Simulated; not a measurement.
Molecular dynamics on a 1×1×1 supercell (4 atoms) of TlBiS2 (ordering on rocksalt), relaxed with r2SCAN. Forces come from PBEsol in a PAW code: a Langevin thermostat at fixed volume, 200 K, steps of 2 fs. Computed, non-magnetic; the trajectory is short and the cell small, so nothing here is a converged average. The structure comes from a prototype and may be hypothetical.

```yaml
crystal:
  lattice:
    - [2.0614890842, 1.1902012777, 7.4182535591]
    - [-2.0614890842, 1.1902012777, 7.4182535591]
    - [0.0, -2.3804025553, 7.4182535591]
  atoms:
    - { symbol: Tl, position: [1.0, 0.0, 0.0] }
    - { symbol: Bi, position: [0.5, 0.5, 0.5] }
    - { symbol: S, position: [0.236937734, 0.236937734, 0.236937734] }
    - { symbol: S, position: [0.763062266, 0.763062266, 0.763062266] }
kpoints:
  mp_grid: { grid: [4, 4, 4] }
hamiltonian:
  xc: pbesol
scf:
  occupations: { method: fermi_dirac, width: 0.02 }
md:
  ensemble: nvt_langevin
  temperature: 200
  timestep: 2.0
  n_steps: 40
  initial_velocities: maxwell_boltzmann
  seed: 7162
```

Command: `dft run input.yaml --threads 4 --pin off --max-ram 3686MiB --backend cpu --events-out ev --progress --plain --runs-dir out`.

**Question.** What wall time did it need on 4 threads of Arm Neoverse V2, with other jobs on the host, and what peak of host memory did it reach?

**Answer.** About 55 s, with a peak of 0.46 GiB.

```tsv
step	t (fs)	T (K)	free energy F from step 0 (meV/atom)	kinetic energy (meV/atom)	largest force (eV/Å)
0	0	150	0.0	19.4	0.06
1	2	133	0.1	17.3	0.09
2	4	163	0.4	21.0	0.12
3	6	159	0.9	20.5	0.16
4	8	148	1.4	19.1	0.20
5	10	118	2.0	15.3	0.23
6	12	126	2.6	16.3	0.26
7	14	113	3.3	14.6	0.28
8	16	116	3.8	15.0	0.30
9	18	76	4.2	9.8	0.32
10	20	82	4.5	10.6	0.32
11	22	109	4.7	14.1	0.33
12	24	90	4.7	11.7	0.33
13	26	87	4.8	11.3	0.33
14	28	92	4.7	11.9	0.32
15	30	85	4.4	11.0	0.31
16	32	118	4.1	15.2	0.29
17	34	128	3.8	16.6	0.28
18	36	102	3.6	13.2	0.28
19	38	107	3.4	13.8	0.29
20	40	114	3.2	14.8	0.29
21	42	152	2.9	19.6	0.29
22	44	145	2.8	18.7	0.29
23	46	129	2.8	16.6	0.29
24	48	110	2.8	14.2	0.29
25	50	103	2.8	13.3	0.29
26	52	106	3.0	13.8	0.29
27	54	96	3.2	12.4	0.30
28	56	89	3.5	11.4	0.30
29	58	72	3.7	9.2	0.31
30	60	99	4.1	12.8	0.33
31	62	114	4.5	14.8	0.34
32	64	97	4.9	12.6	0.36
33	66	85	5.3	10.9	0.38
34	68	109	5.8	14.1	0.40
35	70	101	6.4	13.1	0.42
36	72	96	7.0	12.4	0.44
37	74	96	7.7	12.4	0.47
38	76	75	8.2	9.7	0.48
39	78	60	8.6	7.7	0.48
40	80	61	9.0	7.9	0.48
```

The temperature starts at 150 K, is lowest at step 39 (60 K, 78 fs) and ends at 61 K. The thermostat hasn't had time to restore it. The atoms start on their lattice sites with kinetic energy alone, so much of it first passes into potential energy. The first value is 3/4 of the setting, since velocities are drawn without the motion of the centre of mass and T is counted over all atoms. By the last step the atoms have moved 0.08 Å in the root mean square, the drift of the whole cell taken out, 0.11 Å at most.

Positions (Å) and forces (eV/Å) at step 40:
```
Tl   2.098   1.164   7.389    -0.041  -0.009   0.149
Bi  -0.005  -0.089  11.142     0.004   0.223  -0.427
S   -0.051   0.108   5.271     0.099  -0.368   0.084
S   -0.013   0.027  16.923    -0.063   0.154   0.193
```
